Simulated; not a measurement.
This BeZn3Te4 structure is the end of a relaxation. The cell was found from a structure generator's guess, not taken from experiment.

These are results of DFT PBE, scalar-relativistic, plane waves, PAW, not measurements. Cutoff 420 eV, Γ-centred mesh, Gaussian smearing, no spin polarisation.

```cif
data_structure
_symmetry_space_group_name_H-M 'P 1'
_symmetry_Int_Tables_number 1
_cell_length_a 6.0483
_cell_length_b 6.0483
_cell_length_c 6.0483
_cell_angle_alpha 90.000
_cell_angle_beta 90.000
_cell_angle_gamma 90.000
_cell_volume 221.26
loop_
_atom_site_label
_atom_site_type_symbol
_atom_site_fract_x
_atom_site_fract_y
_atom_site_fract_z
_atom_site_occupancy
Be1 Be 0.50000 0.50000 0.50000 1
Zn1 Zn 0.00000 0.00000 0.50000 1
Zn2 Zn 0.00000 0.50000 0.00000 1
Zn3 Zn 0.50000 0.00000 0.00000 1
Te1 Te 0.26230 0.26230 0.26230 1
Te2 Te 0.26230 0.73770 0.73770 1
Te3 Te 0.73770 0.26230 0.73770 1
Te4 Te 0.73770 0.73770 0.26230 1
```

Formation energies are uncorrected and refer to the elements' standard structures at the same level.

(1) What space group does it have?

(2) How far does it lie from the elements in energy?

(3) Is it a metal?

## Answers

(1) P-43m (No. 215), with Be and Zn ordered on zinc blende sites. Conventional cell: a = 6.048 Å. Be has 4 Te at 2.49 Å; Zn is surrounded by 4 Te at 2.66 Å; Te has 1 Be at 2.49 Å and 3 Zn at 2.66 Å.

(2) −0.427 eV/atom. It lies below the elements, which doesn't yet make it stable against other compounds or structures.

(3) No, the gap on the 6×6×6 mesh is 1.62 eV.

The last run used a 6×6×6 mesh for its 8-atom cell and Gaussian smearing of 0.02 eV. These runs have no spin–orbit coupling, which can matter for Te. Kohn–Sham gaps at this level usually fall short of measured ones. The missing spin–orbit coupling can work the other way here. The reference form of Te is held partly by dispersion forces, which this level lacks. A later test with randomly moved atoms came back to the same energy, though modes that don't fit the test's cell weren't probed.

Wall time of the runs with 8 atoms in the input, where recorded: PBE single point, 19 s; PBE cell relaxation (2 runs), 1.8 to 1.9 min each. They ran on one thread of Intel Xeon at 2.5 GHz (Skylake/Cascade Lake). Launch command: `dft run input.yaml --threads 1 --pin off --max-ram 2560MiB --backend cpu --events-out ev --progress --plain --runs-dir out`. This isn't a like-for-like benchmark. The hosts were shared with other jobs. The program was a development build.
